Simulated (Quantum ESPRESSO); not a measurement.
HfScHgH4: single point with PBE

Crystal: HfScHgH4.

```
CELL_PARAMETERS angstrom
-2.39567 2.39567 4.53311
2.39567 -2.39567 4.53311
2.39567 2.39567 -4.53311
ATOMIC_POSITIONS crystal
Hf 0.75000 0.25000 0.50000
Sc 0.25000 0.75000 0.50000
Hg 0.50000 0.50000 0.00000
H 0.08623 0.12671 0.45066
H 0.67605 0.63556 0.54934
H 0.36444 0.91377 0.04049
H 0.87329 0.32395 0.95951
```

The cell was built by a generator and needn't be a form met in nature.

```
Program             : Quantum ESPRESSO 7.5
Task                : single point
Functional          : PBE
Potentials or basis : SSSP 1.3 efficiency PBE
Cutoff              : 816 eV
Density cutoff      : 6531 eV
k mesh              : 8 × 8 × 8
Occupations         : fermi-dirac, width 0.05 eV
Spin                : no spin polarisation
Mixing beta         : 0.5
Most SCF iterations : 120
SCF threshold       : 1.4e-09 Ry
```

```json
{
  "Pressure": "-6.2 GPa",
  "Largest force": "0.661 eV/Å",
  "Band gap on the k mesh": "none (metal or under the smearing width)"
}
```

Forces on the atoms (eV/Å):
```
Hf   0.000  0.000  0.000
Sc   0.000  0.000  0.000
Hg   0.000  0.000  0.000
H   -0.403 -0.094 -0.515
H    0.403  0.094 -0.515
H    0.094 -0.403  0.515
H   -0.094  0.403  0.515
```

Levels at points of the mesh, in eV from the Fermi level:
```
              k point  band 19  band 20  band 21  band 22  band 23  band 24  band 25  band 26  band 27  band 28
   (0.00, 0.00, 0.00)    -3.94    -3.94    -3.49    -1.40    -1.05     0.60     1.06     1.76     1.76     2.03
  (0.00, 0.00, -0.50)    -5.21    -4.13    -4.07    -1.72    -0.64    -0.55    -0.04     1.59     1.76     1.95
  (0.00, -0.50, 0.00)    -5.40    -3.95    -3.80    -1.02    -0.35    -0.04     0.64     0.80     1.10     1.48
(-0.50, -0.50, -0.50)    -5.92    -3.57    -3.57    -2.47    -0.59     0.55     1.06     1.06     1.06     1.73
```

Wall time 4.8 min on 1 thread of Intel(R) Xeon(R) Platinum 8488C (Sapphire Rapids), on a shared host, peak memory 0.47 GiB.

Spin-orbit coupling is left out, which matters for the levels of Hf, Hg.
